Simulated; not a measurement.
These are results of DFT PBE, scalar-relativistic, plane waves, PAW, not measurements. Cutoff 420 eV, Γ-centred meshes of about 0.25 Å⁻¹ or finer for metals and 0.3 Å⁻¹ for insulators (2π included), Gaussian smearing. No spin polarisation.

These are static total energies at zero pressure.

Compare these two cells of Ge₂Sb₂Te, each relaxed at this level.

A. Space group Cmc2_1 (No. 36), orthorhombic, a = 12.291 Å, b = 7.330 Å, c = 7.004 Å. Around Ge lie 1 Te at 2.67 Å and 3 Sb at 2.71–2.74 Å; around Sb lie 3 Ge at 2.71–2.74 Å; Te is surrounded by 2 Ge at 2.67 Å.

B. Space group P-3m1 (No. 164), trigonal, a = 4.103 Å, c = 9.124 Å. Ge has 3 Sb at 2.90 Å and 3 Te at 3.00 Å; Sb is surrounded by 3 Ge at 2.90 Å and 3 Sb at 3.17 Å; Te has 6 Ge at 3.00 Å.

Task: Which would you expect to be lower, and how large is the difference?

Result: A is lower, by 53 meV/atom. A has space group Cmc2_1 (No. 36), 31.5 Å³/atom and no gap on its mesh; B has space group P-3m1 (No. 164), 26.6 Å³/atom and no gap. Counting all near atoms (for each partner element, those within 1.25 times its shortest distance or 1.15 times the sum of covalent radii, where it is the nearest in units of that sum or under 1.3; a plus sign parts groups by distance over the sum of covalent radii), A has Ge 4, Sb 3+1, Te 2 and B has Ge 6, Sb 6, Te 6. The lower one is the more open, so pressure narrows the difference. Even the lower one lies +0.07 eV/atom against the reference forms of the elements (uncorrected), so neither is stable at this level. Both come from trial cells of a structure search.

Spin–orbit coupling, which can matter for Sb and Te, is left out. Cells relaxed within their symmetry can be saddle points.

Of two of the runs behind this (PBE cell relaxation; inputs of 5 to 10 atoms), the shorter took 2 min of wall time and the longer 9 min, on one thread of Intel Xeon Platinum 8488C (Sapphire Rapids). Launch command: `dft run input.yaml --threads 1 --pin off --max-ram 2560MiB --backend cpu --events-out ev --progress --plain --runs-dir out`. The hosts were shared with other jobs. The program was a development build.
